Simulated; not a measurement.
An input:

```yaml
crystal:
  lattice:
    - [0.0, 2.3726450169, 2.3726450169]
    - [2.3726450169, 0.0, 2.3726450169]
    - [2.3726450169, 2.3726450169, 0.0]
  atoms:
    - { symbol: Fe, position: [0.0, 0.0, 0.0], spin: 2.14, spin_axis: [0, 0, 1] }
    - { symbol: Fe, position: [0.5, 0.5, 0.5], spin: -2.14, spin_axis: [0, 0, 1] }
hamiltonian:
  xc: pbe
  pseudopotentials:
    kind: paw_fr
    paw:
      Fe: "pseudopotentials/Fe.paw"
basis:
  ecutwfc: 420
  fft_grid_basis: typed
kpoints:
  mp_grid: { grid: [11, 11, 11], shift: [0, 0, 0] }
magnetization:
  noncollinear: true
  spin_orbit: true
scf:
  occupations: { method: fermi_dirac, width: 0.05 }
```

Terminal output

```
Engine: dft, x86_64-unknown-linux-gnu
Pseudopotentials: kind: paw_fr
Pseudopotential: Fe, paw_fr, valence charge 16, recommended cutoff 420 eV (normal) 
Functional definition: PBE
  parameter kappa = 0.804
  parameter beta = 0.06672455060314922
  exchange = pbe_x(kappa = kappa, mu = beta*pi^2/3)
  correlation = pbe_c(beta = beta)
Crystal: 2 atoms, lattice volume = 26.713 Å³
Basis set: ecut = 420 eV, 531 PW (Γ)
Bands: 40, of which v1, the nominal top of the filled ones, is band 32 counted from 1 (31 counted from 0)
Symmetry: 16 space group operations + 16 with time reversal
Magnetic group: BNS 140.550 (UNI 1210), of the structure as read, at distance tolerance 3.0e-5 Å
k-points: 126 of 1331
Projection manifold: j_resolved (fully-relativistic pseudo-atomic orbitals)
Non-local potential: Fe, projectors of the file, l = 0: 3, l = 1: 4, l = 2: 6, l = 3: 2
PAW form: soft (Blöchl's): semilocal exchange-correlation on the pseudo side does not see the compensation charge
PAW one-centre angular grid: Fe, 590 points (default); XC on 64 Gauss nodes
Initial density: superposition of atomic densities (chi_scale 0.1, normalization cell)
Starting moments: Σ|m| = 4.28 μB on 2 of 2 sites
Initial wavefunctions: pseudopotential atomic-orbital guess
Functional: x = pbe(κ = 0.804, μ = 0.2195149727645171), c = pbe(β = 0.06672455060314922)
iter 1 solved again at ethr=4.40e-4 eV; its pass at ethr=3.10e-3 eV (dr2=1.41e-1 eV) is discarded
SCF iter   1: F=—  HF=-8958.975378 eV  |F-HF|=—  |Δ(HF+E_count)|=         —  Δρ=4.11e-2  dr2=1.49e-1  dr2_m=1.04e-1  ethr=4.40e-4  |M|=6.52e-21 ∫|m|=3.84e0 μB  |m|>n=0.0e0 m-floor=0.0e0 τ_xc=0.0e0 mc-row=0.0e0  β_m=1.00  ⟨swp⟩=1.0  Hψ=30336  notcnv=0
spin=Noncollinear: Kerker preconditioning applied to the charge; magnetization (m_x, m_y, m_z) channels mix plain (no charge-response kernel on spin).
SCF iter   2: F=—  HF=-8959.115168 eV  |F-HF|=—  |Δ(HF+E_count)|=   1.40e-1  Δρ=3.09e-2  dr2=7.43e-2  dr2_m=1.46e-2  ethr=4.40e-4  |M|=4.84e-16 ∫|m|=4.00e0 μB  |m|>n=0.0e0 m-floor=0.0e0 τ_xc=6.5e-4 mc-row=0.0e0  β_m=1.00  ⟨swp⟩=2.4  Hψ=8727  notcnv=0
SCF iter   3: F=—  HF=-8959.095005 eV  |F-HF|=—  |Δ(HF+E_count)|=   2.02e-2  Δρ=1.07e-2  dr2=8.88e-3  dr2_m=7.05e-3  ethr=2.32e-4  |M|=5.53e-16 ∫|m|=4.10e0 μB  |m|>n=0.0e0 m-floor=0.0e0 τ_xc=1.9e-3 mc-row=0.0e0  β_m=1.00  ⟨swp⟩=2.7  Hψ=9094  notcnv=0
SCF iter   4: F=—  HF=-8959.113100 eV  |F-HF|=—  |Δ(HF+E_count)|=   1.81e-2  Δρ=6.83e-3  dr2=2.41e-3  dr2_m=2.86e-3  ethr=2.77e-5  |M|=1.13e-16 ∫|m|=4.16e0 μB  |m|>n=0.0e0 m-floor=0.0e0 τ_xc=3.2e-3 mc-row=0.0e0  β_m=1.00  ⟨swp⟩=2.0  Hψ=8174  notcnv=0
SCF iter   5: F=—  HF=-8959.131886 eV  |F-HF|=—  |Δ(HF+E_count)|=   1.88e-2  Δρ=5.83e-3  dr2=7.38e-4  dr2_m=2.08e-3  ethr=7.53e-6  |M|=1.92e-16 ∫|m|=4.21e0 μB  |m|>n=0.0e0 m-floor=0.0e0 τ_xc=4.0e-3 mc-row=0.0e0  β_m=1.00  ⟨swp⟩=2.1  Hψ=8144  notcnv=0
SCF iter   6: F=—  HF=-8959.142880 eV  |F-HF|=—  |Δ(HF+E_count)|=   1.10e-2  Δρ=4.53e-3  dr2=2.49e-5  dr2_m=1.26e-3  ethr=2.31e-6  |M|=3.43e-16 ∫|m|=4.25e0 μB  |m|>n=0.0e0 m-floor=0.0e0 τ_xc=4.5e-3 mc-row=0.0e0  β_m=1.00  ⟨swp⟩=2.2  Hψ=7488  notcnv=0
SCF iter   7: F=—  HF=-8959.151925 eV  |F-HF|=—  |Δ(HF+E_count)|=   9.04e-3  Δρ=3.84e-3  dr2=6.73e-6  dr2_m=9.04e-4  ethr=7.77e-8  |M|=4.81e-17 ∫|m|=4.29e0 μB  |m|>n=0.0e0 m-floor=0.0e0 τ_xc=4.9e-3 mc-row=0.0e0  β_m=0.30  ⟨swp⟩=2.2  Hψ=9596  notcnv=0
Mixer restart at iter 7: flushing history
spin-set hold released at iteration 7 (site moments contracting): the magnetisation degrees of freedom join the quasi-Newton model from the next iteration; the mixer history was flushed
SCF iter   8: F=—  HF=-8959.159998 eV  |F-HF|=—  |Δ(HF+E_count)|=   8.07e-3  Δρ=5.32e-3  dr2=2.59e-5  dr2_m=1.73e-3  ethr=2.10e-8  |M|=5.49e-17 ∫|m|=4.31e0 μB  |m|>n=0.0e0 m-floor=0.0e0 τ_xc=4.6e-3 mc-row=0.0e0  β_m=0.44  ⟨swp⟩=2.9  Hψ=11771  notcnv=0
SCF iter   9: F=—  HF=-8959.171266 eV  |F-HF|=—  |Δ(HF+E_count)|=   1.13e-2  Δρ=6.44e-3  dr2=7.66e-5  dr2_m=2.54e-3  ethr=2.10e-8  |M|=2.42e-16 ∫|m|=4.39e0 μB  |m|>n=0.0e0 m-floor=0.0e0 τ_xc=4.7e-3 mc-row=0.0e0  β_m=0.52  ⟨swp⟩=3.1  Hψ=14271  notcnv=0
SCF iter  10: F=—  HF=-8959.173501 eV  |F-HF|=—  |Δ(HF+E_count)|=   2.23e-3  Δρ=1.96e-3  dr2=5.81e-5  dr2_m=2.35e-4  ethr=2.10e-8  |M|=5.08e-16 ∫|m|=4.47e0 μB  |m|>n=0.0e0 m-floor=0.0e0 τ_xc=5.9e-3 mc-row=0.0e0  β_m=0.85  ⟨swp⟩=3.1  Hψ=12110  notcnv=0
SCF iter  11: F=—  HF=-8959.173881 eV  |F-HF|=—  |Δ(HF+E_count)|=   3.80e-4  Δρ=9.59e-4  dr2=1.41e-4  dr2_m=1.03e-5  ethr=2.10e-8  |M|=1.65e-16 ∫|m|=4.51e0 μB  |m|>n=0.0e0 m-floor=0.0e0 τ_xc=6.3e-3 mc-row=0.0e0  β_m=0.69  ⟨swp⟩=3.0  Hψ=11882  notcnv=0
SCF iter  12: F=—  HF=-8959.173846 eV  |F-HF|=—  |Δ(HF+E_count)|=   3.44e-5  Δρ=2.62e-4  dr2=8.65e-6  dr2_m=3.30e-6  ethr=2.10e-8  |M|=5.75e-16 ∫|m|=4.51e0 μB  |m|>n=0.0e0 m-floor=0.0e0 τ_xc=6.2e-3 mc-row=0.0e0  β_m=0.81  ⟨swp⟩=3.1  Hψ=10702  notcnv=0
SCF iter  13: F=—  HF=-8959.173851 eV  |F-HF|=—  |Δ(HF+E_count)|=   5.20e-6  Δρ=8.35e-5  dr2=2.13e-7  dr2_m=4.30e-7  ethr=2.10e-8  |M|=1.17e-16 ∫|m|=4.51e0 μB  |m|>n=0.0e0 m-floor=0.0e0 τ_xc=6.1e-3 mc-row=0.0e0  β_m=0.90  ⟨swp⟩=2.6  Hψ=9032  notcnv=0
SCF iter  14: F=-8959.173852 eV  HF=-8959.173852 eV  |F-HF|=5.85e-8  |Δ(HF+E_count)|=   1.73e-7  Δρ=1.82e-5  dr2=6.20e-8  dr2_m=5.45e-9  ethr=3.13e-10  |M|=3.30e-16 ∫|m|=4.51e0 μB  |m|>n=0.0e0 m-floor=0.0e0 τ_xc=6.1e-3 mc-row=0.0e0  ⟨swp⟩=3.0  Hψ=10920  notcnv=0
SCF 1 converged in 14 iterations: F = -8959.173852 eV  dr2 = 6.20e-8
SCF converged after 14 iterations
Magnetization: |M| = 0.0000 μB,  M = (-0.0000, -0.0000, +0.0000) μB
Absolute magnetization: 4.5088 μB (∫|m|, with the PAW one-centre terms)
  site 0: m = (-0.0000, -0.0000, +2.1270) μB, |m| = 2.1270 μB  (R = 0.98 Å)
  site 1: m = (+0.0000, +0.0000, -2.1270) μB, |m| = 2.1270 μB  (R = 0.98 Å)
Free energy (F): -8959.173852 eV
Harris-Foulkes:  -8959.173852 eV  (|F-HF|=5.85e-8)
Internal energy: -8959.133898 eV  (E = F + TS)
E sigma→0 (E₀):  -8959.153875 eV
Entropy (-TS):   -0.039953 eV (-19.977 meV/atom)
Fermi energy:    15.786091 eV
--- Per-component energies (eV) ---
  E_band       = -528.675069
  E_kinetic    = 698.780734
  E_local      = -4677.979852  (includes V_loc(G=0)·N_el)
  E_nonlocal   = 441.031396
  E_hartree    = 1956.457760
  E_xc         = -233.639375
  E_vxc        = -300.691998  (∫ρ·V_xc dr)
  E_paw        = -2735.559997  (= ΣΔE_a)
  E_vpaw       = -602.753830  (= ΣTr[D̂ρ^β])
  E_aug_tail   = 0.001633  (compensation charges beyond the density's cutoff)
  E_ewald      = -4408.226198
  E_smearing   = -0.039953  (= −TS)
  E_closure    = 0.000000  (closes the sum)
  Σ components = -8959.173852   (vs F -8959.173852, Δ=0.00e0)
```

Launched by

```sh
dft run input.yaml --threads 1 --pin off --max-ram 3584MiB --backend cpu --events-out ev --progress --plain --runs-dir out
```

On 1 thread of Intel(R) Xeon(R) Platinum 8259CL CPU @ 2.50GHz (Skylake/Cascade Lake) (shared host) this took about 60 s of wall time and 60 s of CPU time.
